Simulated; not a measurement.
System: BiHO (dumbbells prototype, strained and with displaced atoms), 3 atoms in the cell.

Level of theory: PBE with spin–orbit coupling, all-electron LAPW, point nucleus.

k-mesh 2×2×2 shifted by (0.5, 0.5, 0.5) steps; Fermi–Dirac smearing of 0.15 eV.

```xyz
3
Lattice="-3.2657 0.0014 3.1125 -0.0486 3.0488 3.0653 -3.1968 3.0271 0.0703" Properties=species:S:1:pos:R:3:forces:R:3 pbc="T T T" pressure_GPa=-8.08
Bi   -3.3358    1.8428    2.2176   -0.3052    0.4719    0.4134
O    -6.2137    4.6504    4.9956   -1.7515    1.8114    1.7971
H    -6.8581    5.3122    5.6503    2.0566   -2.2833   -2.2105
```

Forces are in eV/Å.

| Item | Value |
| --- | --- |
| Largest force | 3.785 eV/Å on H3 |

The k-mesh is coarse, so these values belong to this mesh and can lie far from the converged ones. The elements were drawn onto a prototype; most such cells aren't known phases.
